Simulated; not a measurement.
Computed with DFT PBE, scalar-relativistic, plane waves, PAW. All cells share a 420 eV cutoff and Γ-centred k meshes spaced at most about 0.3 Å⁻¹ (about 0.25 or finer for metals, 2π included). No spin polarisation.

The zero of energy is the elements' standard structures at the same level (O₂ as a molecule); no fitted shifts are applied.

These are static total energies at zero pressure. The comparison covers the computed candidates alone. No dispersion correction is applied, so the spacing and binding between layers, chains or molecules are poorly described. An odd number of electrons in the primitive cell allows no gap without spin; a larger cell or a magnetic state could open one.

A search for Al3O2 gave 7 distinct relaxed structures. Coordination counts O atoms around Al (those within 1.25 times the shortest such distance or 1.15 times the sum of covalent radii; the shortest distance is added where it is long for a bond; a slash parts the counts of unlike sites). Cells relaxed within their symmetry can be saddle points.

Task: What is the best candidate for Al3O2?

Result: The one with space group P-3m1 (No. 164), reached from: Pm2O3 type (P-3m1). It has a = 2.933 Å, c = 9.393 Å, 14.0 Å³/atom, no gap on the mesh. Al on a site of symmetry 3m is surrounded by 3 O at 1.83 Å and 9 Al at 2.88–2.93 Å; Al on a site of symmetry -3m has 12 Al at 2.88–2.93 Å; around O lie 3 Al at 1.83 Å. Its energy over the elements is −1.76 eV/atom. Whether it is stable depends on the other phases of the system, which aren't compared here. An observed structure of this formula, if there is one, may be missing.

```xyz
5
Lattice="2.9334 0.0000 0.0000 -1.4667 2.5404 0.0000 0.0000 0.0000 9.3929" Properties=species:S:1:pos:R:3 pbc="T T T"
Al    0.0000    1.6936    2.3633
Al    0.0000    0.0000    4.6965
Al    1.4667    0.8468    7.0297
O     1.4667    0.8468    1.6705
O     0.0000    1.6936    7.7225
```

Task: How much higher is the P4/mmm structure with 13.7 Å³/atom and coordination Al 2/4 from 2.6 Å (reached from: random cell)?

Result: 1.36 eV/atom. It has no gap on its mesh.

Task: How much higher is the P4/mmm structure with 16.9 Å³/atom and coordination Al 2 from 2.4 Å/4+8 from 3.4 Å (reached from: Zr3Cd2 type (Pmmm), changed on relaxing)?

Result: 2.17 eV/atom. It has no gap on its mesh.
